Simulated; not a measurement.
**Structure optimisation: tungsten, beta-Sn type**

Level of theory: DFT, revPBE, plane waves (420 eV) with PAW, scalar-relativistic. The PAW files were generated under PBE, with cores re-solved for the functional.

k-point mesh 13×13×9, Fermi-Dirac smearing 0.1 eV, no spin polarisation. Cell and atoms relax.

Starting structure:

```
W
1.0
    -2.47918    2.47918    1.35363
     2.47918   -2.47918    1.35363
     2.47918    2.47918   -1.35363
W
2
Direct
  0.00000 0.00000 0.00000
  0.75000 0.25000 0.50000
```

**Question.** The pressure at the start is 17.5 GPa. By how much does the volume change?

**Answer.** From 16.64 to 16.63 Å³ per atom, -0.1 %. The final cell has a = 2.703 Å, b = 5.407 Å, c = 9.100 Å.

The cell has left the beta-Sn structure type; it ends in Fddd.

**Question.** How much energy does the relaxation gain?

**Answer.** 899.2 meV per atom.

Path of the relaxation (the plane waves are chosen anew near the end, which can shift the energy a little):

```csv
step,E − E(final) (meV/atom),V (Å³/atom),P (GPa),max force (eV/Å)
0,899.21,16.640,17.53,0.000
1,862.56,18.758,-10.55,0.003
2,828.85,17.923,-1.52,0.003
3,824.96,17.770,0.38,0.005
4,736.65,17.641,0.69,0.010
5,540.33,17.431,0.09,0.013
6,303.75,17.127,-0.34,0.001
7,122.41,16.667,2.43,0.002
8,35.21,16.357,3.52,0.003
9,34.86,16.561,-1.07,0.001
10,32.10,16.530,-0.17,0.002
11,32.09,16.521,-0.01,0.000
12,5.15,16.521,2.23,0.001
13,0.41,16.603,0.51,0.003
14,0.09,16.627,0.02,0.005
15,0.05,16.627,0.00,0.001
16,0.00,16.627,0.00,0.001
```

The k-point mesh keeps fewer symmetry operations than the starting structure has, so the cell can leave it.

Run time: the revPBE relaxation behind this (2 atoms in its input) took 2.5 min of wall time on 2 threads (processor not recorded). The program was a development build.
